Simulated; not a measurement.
A free-standing honeycomb monolayer of CdTe at its r2SCAN geometry, run in a plane-wave code at 4 levels of theory. (Calculated; non-magnetic; the phase may be known or hypothetical.)

The LDA input:
```yaml
crystal:
  lattice:
    - [4.6936159729, 0.0, 0.0]
    - [-2.3468079864, 4.0647906681, 0.0]
    - [0.0, 0.0, 24.6]
  atoms:
    - { symbol: Cd, position: [0.3333333333, 0.6666666667, 0.3250793612] }
    - { symbol: Te, position: [0.6666666667, 0.3333333333, 0.3415873055] }
  periodic: [true, true, false]
kpoints:
  mp_grid: { grid: [6, 6, 1] }
  band_path:
    path: [[0.0, 0.0, 0.0], [0.5, 0.0, 0.0], [0.3333333333, 0.3333333333, 0.0]]
    npoints: 1
hamiltonian:
  xc: lda
scf:
  occupations: { method: fixed }
  n_extra_bands: 4
output:
  forces: true
  stress: true
  eigenvalues: true
  write_density: true
  write_potential: true
  elf: true
  volumetric_format: npy
```

Main results, then, where recorded, the levels near the gap in eV from the Fermi energy (columns number the bands from 0), one row a point of the path (Γ, M, K):
```
Crystal: 2 atoms, lattice volume = 469.333 Å³
Symmetry: 6 space group operations
Space group: P3m1 (ITA 156)
```
```
Basis set: ecut = 420 eV, 9149 PW (Γ)
k-points: 7 of 36 (time reversal used)
SCF converged after 7 iterations
Free energy (F): -14945.021542 eV
Fermi energy:    -5.782014 eV
--- Forces (eV/Å), atoms counted from 1 ---
  atom   1  Cd      0.00000      0.00000      0.06629
  atom   2  Te      0.00000      0.00000    -0.06630
--- 2D stress c σ (N/m, compression-positive) ---
       -1.187742       0.000000       0.000000
        0.000000      -1.187742       0.000000
        0.000000       0.000000       0.000000
  P = ½ c Tr σ = -1.1877 N/m
```
```tsv
band_14	band_15	band_16	band_17	band_18	band_19	band_20
-7.492	-1.197	0.000	0.000	1.013	4.487	5.340
-7.291	-3.746	-1.126	-0.198	2.557	3.572	6.560
-7.202	-3.666	-2.165	-0.030	3.231	5.169	5.899
```

The LDA gap is direct at Γ: 1.01 eV.

r2SCANh. Against the first input these blocks differ (the band path and keys that only write files left aside):
```yaml
hamiltonian:
  xc: r2scanh
```

```
Basis set: ecut = 500 eV, 11975 PW (Γ)
k-points: 7 of 36 (time reversal used)
Exchange kernel: α = 0.1000, full range, Wigner–Seitz truncation, v(0) = 22672.6822 eV·Å³, q-mesh 6×6×1
hybrid outer 1: dexx = +4.591e-4 eV, tail = 8.66e-7 eV
hybrid outer 2: dexx = +3.953e-9 eV, tail = 1.00e-9 eV, Δε = 2.29e-4 eV, ΔF = 1.79e-3 eV/Å
hybrid SCF converged: 2 outer / 11 inner (+5 warm-up)
Free energy (F): -15263.445055 eV
Fermi energy:    -5.959133 eV
--- Forces (eV/Å), atoms counted from 1 ---
  atom   1  Cd      0.00000      0.00000      0.03083
  atom   2  Te      0.00000      0.00000    -0.03083
--- 2D stress c σ (N/m, compression-positive) ---
       -0.132160       0.000000       0.000000
        0.000000      -0.132160       0.000000
        0.000000       0.000000       0.000000
  P = ½ c Tr σ = -0.1322 N/m
```
```tsv
band_14	band_15	band_16	band_17	band_18	band_19	band_20
-8.368	-1.306	0.000	0.000	2.170	5.195	6.150
-8.059	-3.856	-1.189	-0.313	3.556	4.525	7.337
-7.957	-3.746	-2.282	-0.150	4.202	6.329	6.759
```

With r2SCANh the gap is 2.17 eV and direct, at Γ. The mean stress, -0.1 N/m, is small, and the program warns that its thresholds are loose for a hybrid's stress.

Task: Another run on the same cell gave
```
Basis set: ecut = 420 eV, 9149 PW (Γ)
k-points: 7 of 36 (time reversal used)
hybrid outer 1: dexx = +9.431e-3 eV, tail = 8.05e-5 eV
hybrid outer 2: dexx = +3.860e-7 eV, tail = 9.92e-8 eV, Δε = 4.43e-3 eV
hybrid SCF converged: 2 outer / 9 inner (+6 warm-up)
Free energy (F): -15240.117393 eV
Fermi energy:    -5.629083 eV
```
```tsv
band_28	band_29	band_30	band_31	band_32	band_33	band_34	band_35	band_36	band_37	band_38	band_39	band_40	band_41
-8.922	-8.922	-1.690	-1.690	-0.527	-0.527	0.000	0.000	1.774	1.774	4.627	4.627	5.600	5.600
-8.658	-8.658	-4.232	-4.232	-1.541	-1.541	-0.549	-0.549	3.196	3.196	4.094	4.094	6.720	6.720
-8.726	-8.444	-4.250	-3.976	-2.782	-2.423	-0.452	-0.398	3.756	3.843	5.810	6.125	6.280	6.297
```
Which level of theory gave it?

Result: It is HSE06+SOC, judged by the exchange loop and the size of the gap (a near hybrid could fit too), with spin-orbit coupling since the bands come doubled, on 6×6×1; the blocks that differ from the first input, but for the band path:
```yaml
hamiltonian:
  xc: hse06
scf:
  occupations: { method: fixed }
  n_extra_bands: 8
magnetization:
  noncollinear: true
  spin_orbit: true
output:
  eigenvalues: true
```
HSE06+SOC gives a direct gap of 1.77 eV at Γ.

PBE0. Against the first input these blocks differ (the band path and keys that only write files left aside):
```yaml
hamiltonian:
  xc: pbe0
```

```
Basis set: ecut = 420 eV, 9149 PW (Γ)
k-points: 7 of 36 (time reversal used)
Exchange kernel: α = 0.2500, full range, Wigner–Seitz truncation, v(0) = 22672.6822 eV·Å³, q-mesh 6×6×1
hybrid outer 1: dexx = +1.476e-2 eV, tail = 9.00e-5 eV
hybrid outer 2: dexx = +6.270e-7 eV, tail = 3.63e-8 eV, Δε = 2.68e-3 eV, ΔF = 1.82e-2 eV/Å
hybrid outer 3: dexx = +7.230e-10 eV, tail = 2.09e-10 eV, Δε = 1.93e-4 eV, ΔF = 5.55e-5 eV/Å
hybrid SCF converged: 3 outer / 17 inner (+4 warm-up)
Free energy (F): -15241.595018 eV
Fermi energy:    -6.243724 eV
--- Forces (eV/Å), atoms counted from 1 ---
  atom   1  Cd      0.00000      0.00000      0.02289
  atom   2  Te      0.00000      0.00000    -0.02298
--- 2D stress c σ (N/m, compression-positive) ---
       -0.031898       0.000000       0.000000
        0.000000      -0.031898       0.000000
        0.000000       0.000000       0.000000
  P = ½ c Tr σ = -0.0319 N/m
```
```tsv
band_14	band_15	band_16	band_17	band_18	band_19	band_20
-8.921	-1.389	0.000	0.000	2.676	5.500	6.389
-8.578	-4.013	-1.221	-0.358	4.144	5.047	7.617
-8.474	-3.902	-2.350	-0.190	4.769	6.963	7.239
```

With PBE0 the gap is 2.68 eV and direct, at Γ. The mean stress, 0.0 N/m, is small, and the program warns that its thresholds are loose for a hybrid's stress.

Totals of different functionals, or with and without spin-orbit coupling, can't be compared.

Only the levels marked +SOC include spin-orbit coupling.

For some runs the program warns that the potential is rough where the density is thin, which bears on empty states near the vacuum.

Cost: 7 timed runs behind this (inputs of 2 atoms) took 4.8 to 97 s of wall time each (median 39 s), on 2 threads of AMD EPYC 7R13 (Zen 3), plus one NVIDIA H100 GPU for 5 of the runs. Among them: LDA single point, 4.8 s on 2 threads; PBE band structure, 8.1 s on 2 threads; r2SCAN relaxation, 16 s on one NVIDIA H100 GPU, with 2 threads; PBE relaxation, 39 s on one NVIDIA H100 GPU, with 2 threads; r2SCANh single point, 81 s on one NVIDIA H100 GPU, with 2 threads; PBE0 single point, 89 s on one NVIDIA H100 GPU, with 2 threads. Each time covers all that its run computed. The hosts were shared with other jobs. The program was a development build.
